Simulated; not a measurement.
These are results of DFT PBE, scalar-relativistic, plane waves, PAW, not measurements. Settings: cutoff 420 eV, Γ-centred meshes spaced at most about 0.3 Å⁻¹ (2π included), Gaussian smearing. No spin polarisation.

These are static total energies at zero pressure.

Two relaxed structures of Al3BP4:

1.

```xyz
8
Lattice="3.6878 0.0000 0.0000 0.0000 7.4722 0.0000 0.0000 0.0000 5.3319" Properties=species:S:1:pos:R:3 pbc="T T T"
Al    0.0000    5.4592    0.0097
Al    0.0000    2.0130    0.0097
Al    1.8439    0.0000    2.6552
B     1.8439    3.7361    2.7209
P     1.8439    5.3817    3.8781
P     0.0000    3.7361    1.6336
P     1.8439    2.0905    3.8781
P     0.0000    0.0000    1.2104
```

2.

```xyz
8
Lattice="5.2766 0.0000 0.0000 0.0000 5.2766 0.0000 0.0000 0.0000 5.2766" Properties=species:S:1:pos:R:3 pbc="T T T"
Al    2.6383    0.0000    2.6383
Al    2.6383    2.6383    0.0000
Al    0.0000    2.6383    2.6383
B     0.0000    0.0000    0.0000
P     1.1921    4.0846    4.0846
P     1.1921    1.1921    1.1921
P     4.0846    4.0846    1.1921
P     4.0846    1.1921    4.0846
```

Question: Which form is favoured at zero pressure, and by what margin per atom?

Answer: Cell 1 is lower, by 14 meV/atom. Cell 1 has Al and B ordered on zinc blende sites, space group Pmm2 (No. 25), 18.4 Å³/atom and a gap of 1.00 eV on its mesh; cell 2 has Al and B ordered on zinc blende sites, space group P-43m (No. 215), 18.4 Å³/atom and a gap of 1.04 eV. In cell 1, Al on a site of symmetry m is surrounded by 4 P at 2.34–2.37 Å; around B lie 2 P at 2.01 Å and 2 P at 2.14 Å; around P on a site of symmetry m lie 1 B at 2.01 Å and 3 Al at 2.36–2.42 Å; 3 more sites not described. In cell 2, Al is surrounded by 4 P at 2.37 Å; B has 4 P at 2.06 Å; P is surrounded by 1 B at 2.06 Å and 3 Al at 2.37 Å. Both come from invented guesses. The lowest form computed isn't among them: it has Al and B ordered on wurtzite sites, space group Pmn2_1 (No. 31), 18.3 Å³/atom and lies 41 meV/atom below the best shown.

Kohn–Sham gaps at this level usually fall short of measured ones. Cells relaxed within their symmetry can be saddle points. Some candidate types were left out of the draw beforehand, so a known form may be missing.
